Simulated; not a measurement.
**AlCu: the effect of strain**

AlCu:

```
Al Cu
1.0
     0.00000    2.21163    2.25677
     2.21163    0.00000    2.25677
     2.21163    2.21163    0.00000
Al Cu
1 1
Direct
  0.75000 0.75000 0.75000
  0.00000 0.00000 0.00000
```

The cell was built by a generator and needn't be a form met in nature.

The cell isn't the ideal one: strained by -2 %.

Alike in all runs:

| Item | Value |
| --- | --- |
| Program | unnamed code |
| Task | single point |
| Functional | PBE |
| Potentials or basis | built-in PAW |
| Cutoff | 420 eV (not typed: the program's choice for these potentials) |
| k mesh | 10 × 10 × 10 |
| Occupations | fermi-dirac, width 0.05 eV |
| Spin | no spin polarisation |

| strain | pressure (GPa) |
| --- | --- |
| -0.02 | 132.3 |
| -0.01 | 123.2 |
| 0.01 | ? |

**Question.** What does the run with strain 0.01 give?

**Answer.** Pressure 106.6 GPa.

Caveats: the cell as given lies far from equilibrium.

Run times: 3 timed runs behind this (PBE single point; inputs of 2 atoms) took 1.5 to 2 s of wall time each, on 2 threads of Arm Neoverse V2. The hosts were shared, and the program was a development build.
